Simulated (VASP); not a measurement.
# CdTe in VASP: a series of runs

One sheet, CdTe, is run at these levels: PBE+D3(BJ); tasks: single point.

Everything below comes from runs of VASP 6.6.1. Logs are shortened: lines on timing, memory, paths and dates and some standing lists are left out, and cuts for length are marked.

## (1) The structure

The cell holds a sheet with vacuum, 2 atoms: a = 3.010 Å, b = 3.010 Å, c = 31.570 Å, α = 90.00°, β = 90.00°, γ = 90.00°.

The cell was built by a generator and needn't be a form met in nature.

## (2) Single point, PBE+D3(BJ)

Contents of INCAR:

```
SYSTEM = CdTe
ALGO = Normal
DIPOL = 0.5 0.5 0.285
EDIFF = 1E-6
ENCUT = 520
GGA = PE
IDIPOL = 3
ISIF = 2
ISMEAR = 0
IVDW = 12
LASPH = .TRUE.
LCHARG = .TRUE.
LDIPOL = .TRUE.
LELF = .TRUE.
LREAL = .FALSE.
LVACPOTAV = .TRUE.
LVHAR = .TRUE.
LWAVE = .FALSE.
NBANDS = 16
NELM = 60
PREC = Accurate
SIGMA = 0.1
```

Contents of KPOINTS:

```
k-points
0
G
  6 6 1
  0 0 0
```

Contents of POSCAR:

```
CdTe
1.0
    3.0099930101      0.0000000000      0.0000000000
    0.0000000000      3.0099930101      0.0000000000
    0.0000000000      0.0000000000     31.5700002400
Cd Te
1 1
Direct
    0.0000000000      0.0000000000      0.2376424533
    0.0000000000      0.0000000000      0.3325190882
```

Potentials or basis: VASP PAW PBE potentials, release 64 (Cd, Te).

Started as:

```console
cat potpaw_PBE.64/Cd/POTCAR potpaw_PBE.64/Te/POTCAR > POTCAR
mpirun -np 1 vasp_std > vasp.out
```

OUTCAR:

```text
SYSTEM = CdTe
   EDIFF = 1E-6
   ENCUT = 520
   GGA = PE
   ISIF = 2
   ISMEAR = 0
   IVDW = 12
   LASPH = .TRUE.
   LREAL = .FALSE.
   NELM = 60
   PREC = Accurate
 IVDW          = 12

 ion  position               nearest neighbor table
   1  0.000  0.000  0.238-   2 3.00
   2  0.000  0.000  0.333-   1 3.00

  LATTYP: Found a simple tetragonal cell.
 ALAT       =     3.0099930101
 C/A-ratio  =    10.4883965292

  Lattice vectors:

 A1 = (   3.0099930101,   0.0000000000,   0.0000000000)
 A2 = (   0.0000000000,   3.0099930101,   0.0000000000)
 A3 = (   0.0000000000,   0.0000000000,  31.5700002400)

Analysis of symmetry for initial positions (statically):
=====================================================================
 Subroutine PRICEL returns:
 Original cell was already a primitive cell.

 Routine SETGRP: Setting up the symmetry group for a
 simple tetragonal supercell.

 Subroutine GETGRP returns: Found  8 space group operations
 (whereof  8 operations were pure point group operations)
 out of a pool of 16 trial point group operations.

The static configuration has the point symmetry C_4v.

Analysis of symmetry for dynamics (positions and initial velocities):
=====================================================================
 Subroutine PRICEL returns:
 Original cell was already a primitive cell.

 Routine SETGRP: Setting up the symmetry group for a
 simple tetragonal supercell.

 Subroutine GETGRP returns: Found  8 space group operations
 (whereof  8 operations were pure point group operations)
 out of a pool of 16 trial point group operations.

The dynamic configuration has the point symmetry C_4v.

 Subroutine INISYM returns: Found  8 space group operations
 (whereof  8 operations are pure point group operations),
 and found     1 'primitive' translations

----------------------------------------------------------------------------------------

                                     Primitive cell

  volume of cell :     286.0260

  direct lattice vectors                    reciprocal lattice vectors
     3.009993010  0.000000000  0.000000000     0.332226685  0.000000000  0.000000000
     0.000000000  3.009993010  0.000000000     0.000000000  0.332226685  0.000000000
     0.000000000  0.000000000 31.570000240     0.000000000  0.000000000  0.031675641

  length of vectors
     3.009993010  3.009993010 31.570000240     0.332226685  0.332226685  0.031675641

  position of ions in fractional coordinates (direct lattice)
     0.000000000  0.000000000  0.237642453
     0.000000000  0.000000000  0.332519088

[... 70 lines left out ...]
   TEBEG  =    0.0;   TEEND  =   0.0 temperature during run
   PSTRESS=    0.0 pullay stress
   NELECT =      18.0000    total number of electrons
   NUPDOWN=      -1.0000    fix difference up-down
   EMIN   =  10.00;   EMAX   =-10.00  energy-range for DOS
   EFERMI =   0.00;   METHOD = LEGACY
   ISMEAR =     0;   SIGMA  =   0.10  broadening in eV -4-tet -1-fermi 0-gaus
   EFERMI_NEDOS =   21; number of points for ismear=-14 and -15
   IALGO  =     38    algorithm
   IMIX   =      4    mixing-type and parameters
     AMIX     =   0.40;   BMIX     =  1.00
     AMIX_MAG =   1.60;   BMIX_MAG =  1.00
  volume/ion in A,a.u.               =     143.01       965.10
  Fermi-wavevector in a.u.,A,eV,Ry     =   0.651174  1.230541  5.769248  0.424028
  Thomas-Fermi vector in A             =   1.720689
   LORBIT       =      0    0 simple, 1 ext, 2 COOP (PROOUT), +10 PAW based schemes
   GGA     = PE    functional components
   LHFCALC =     F    Hartree Fock is set to
   AEXX    =    0.0000 exact exchange contribution
   IVDW    =    12    specifies the selected vdW correction
   LEPSILON=     F    determine dielectric tensor
   LRPA    =     F    only Hartree local field effects (RPA)
 non-spin polarized calculation
 Gauss-broadening in eV      SIGMA  =   0.10
  energy-cutoff  :      520.00
  volume of cell :      286.03
 maximum number of plane-waves:      7759
 NGX is ok and might be reduce to    24
   NGX = 11   NGY = 11   NGZ =117

 dipolmoment           0.000000      0.000000     -0.042036 electrons x Angstroem

 number of electron      18.0000007 magnetization

 dipolmoment           0.000000      0.000000      0.028193 electrons x Angstroem

 Free energy of the ion-electron system (eV)
  ---------------------------------------------------
  ext. energy  EPLUGINS =         0.00000000
  ---------------------------------------------------
  free energy    TOTEN  =        -3.49921478 eV

  energy without entropy =       -3.48455860  energy(sigma->0) =       -3.49188669

 E-fermi :  -2.5080     XC(G=0):  -2.3415

 val. band max:       -2.5146342412   @ k =   0.5000   0.1667   0.0000
 cond. band min:      -2.4239955482   @ k =   0.5000   0.0000   0.0000
 fundamental gap:      0.0906386930
 Fermi energy:        -2.5079795145

 k-point     1 :       0.0000    0.0000    0.0000
  band No.  band energies     occupation
      1     -16.0037      2.00000
      2     -11.7820      2.00000
      3     -11.4530      2.00000
      4     -10.7505      2.00000
      5     -10.7505      2.00000
      6     -10.5485      2.00000
[... 167 lines left out ...]
      3     -11.1813      2.00000
      4     -11.1813      2.00000
      5     -10.3779      2.00000
      6     -10.2148      2.00000
[... 8 lines left out ...]
     15       4.7309      0.00000
     16       4.7309      0.00000

------------------------ aborting loop because EDIFF is reached ----------------------------------------

 vacuum level on the upper side and lower side of the slab       (xc-potential included)         0.043        -0.322

 Edisp (eV)   -0.56537

 E8    (eV) :    -0.2710

  FORCE on cell =-STRESS in cart. coord.  units (eV):
  Direction    XX          YY          ZZ          XY          YZ          ZX
  --------------------------------------------------------------------------------------
  -------------------------------------------------------------------------------------
  Total       0.10779     0.10779     0.06347     0.00000     0.00000    -0.00000
  in kB       0.60380     0.60380     0.35552     0.00000     0.00000    -0.00000
  external pressure =        0.52 kB  Pullay stress =        0.00 kB

 VOLUME and BASIS-vectors are now :
 -----------------------------------------------------------------------------
  energy-cutoff  :      520.00
  volume of cell :      286.03
      direct lattice vectors                 reciprocal lattice vectors
     3.009993010  0.000000000  0.000000000     0.332226685  0.000000000  0.000000000
     0.000000000  3.009993010  0.000000000     0.000000000  0.332226685  0.000000000
     0.000000000  0.000000000 31.570000240     0.000000000  0.000000000  0.031675641

 POSITION                                       TOTAL-FORCE (eV/Angst)
 -----------------------------------------------------------------------------------
      0.00000      0.00000      7.50237         0.000000      0.000000     -0.021802
      0.00000      0.00000     10.49763        -0.000000      0.000000      0.021802
 -----------------------------------------------------------------------------------
    total drift:                                0.000000     -0.000000     -0.000169

  FREE ENERGIE OF THE ION-ELECTRON SYSTEM (eV)
  ---------------------------------------------------
  free  energy   TOTEN  =        -4.0645829940 eV

  energy  without entropy=       -4.0499268134  energy(sigma->0) =       -4.05725490

 vacuum level on the upper side and lower side of the slab         2.030         1.467
```

stdout:

```text
POSCAR found type information on POSCAR CdTe
 POSCAR found :  2 types and       2 ions
 scaLAPACK will be used
 LDA part: xc-table for (Slater+PW92), standard interpolation
 POSCAR, INCAR and KPOINTS ok, starting setup
 FFT: planning ... GRIDC
 FFT: planning ... GRID_SOFT
 FFT: planning ... GRID
 WAVECAR not read
 entering main loop
```

Wall time 62 s (1 thread of Intel Xeon Platinum 8488C (Sapphire Rapids), shared host); peak memory 0.38 GiB.

What came out:

| Quantity | Value |
| --- | --- |
| Free energy | -4.0646 eV |
| Largest force | 0.022 eV/Å |
| Band gap on the k mesh | none (metal or under the smearing width) |
| Dispersion energy per atom | -0.283 eV |
| Work function of the upper face | 4.54 eV |
| Work function of the lower face | 3.98 eV |

Forces on the atoms (eV/Å):
```
Cd   0.000  0.000 -0.022
Te   0.000  0.000  0.022
```

Levels at points of the mesh, in eV from the Fermi level:
```csv
k point,band 7,band 8,band 9,band 10,band 11,band 12
"(0.00, 0.00, 0.00)",-6.03,-3.14,1.41,2.87,2.87,3.76
"(0.50, 0.00, 0.00)",-5.99,-2.60,-0.58,0.08,4.26,4.79
"(0.50, 0.50, 0.00)",-4.06,-4.06,-0.09,2.59,2.59,2.78
```

The run has no spin-orbit coupling, so splittings on Te are missing.

## (3) Single point, PBE+D3(BJ)

This run uses another cell than the first one, of 87.38 Å³/atom, 0.611 times its volume.

Contents of INCAR:

```
PREC = Accurate
ENCUT = 520
EDIFF = 1E-6
ISMEAR = 0
SIGMA = 0.1
LREAL = False
LASPH = True
NELM = 60
ALGO = Fast
ISIF = 2
LWAVE = False
LCHARG = False
LDIPOL = True
IDIPOL = 3
DIPOL = 0.5 0.5 0.500
GGA = PE
IVDW = 12
NBANDS = 16
```

Contents of KPOINTS:

```
Automatic mesh
0
Gamma
  6 6 1
```

Contents of POSCAR:

```
CdTe
1.0
    3.1159092600      0.0000000000      0.0000000000
    0.0000000000      3.1159092600      0.0000000000
    0.0000000000      0.0000000000     18.0000000000
Cd Te
1 1
Direct
    0.0000000000      0.0000000000      0.3920833300
    0.0000000000      0.0000000000      0.6079166700
```

Potentials or basis: VASP PAW PBE potentials, release 64 (Cd, Te).

Started as:

```console
cat potpaw_PBE.64/Cd/POTCAR potpaw_PBE.64/Te/POTCAR > POTCAR
mpirun -np 1 vasp_std > vasp.out
```

It took 28 s on 1 thread of Intel Xeon Platinum 8488C (Sapphire Rapids), shared host; peak memory 0.27 GiB.

It converged, with:

| Quantity | Value |
| --- | --- |
| Free energy | -3.7968 eV |
| Largest force | 0.267 eV/Å |
| Band gap on the k mesh | none (metal or under the smearing width) |
| Dispersion energy per atom | -0.226 eV |

Forces in eV/Å, atoms in the order of the input:
```
Cd   0.000  0.000  0.267
Te   0.000  0.000 -0.267
```

Levels at points of the mesh, in eV from the Fermi level:
| k point | band 7 | band 8 | band 9 | band 10 | band 11 | band 12 |
| --- | --- | --- | --- | --- | --- | --- |
| (0.00, 0.00, 0.00) | -4.94 | -2.86 | 0.94 | 2.68 | 2.68 | 3.81 |
| (0.50, 0.00, 0.00) | -5.16 | -1.47 | -0.49 | -0.12 | 4.04 | 4.26 |
| (0.50, 0.50, 0.00) | -3.48 | -3.48 | 0.66 | 2.80 | 2.80 | 3.24 |

Spin-orbit coupling is left out, which matters for the levels of Te.
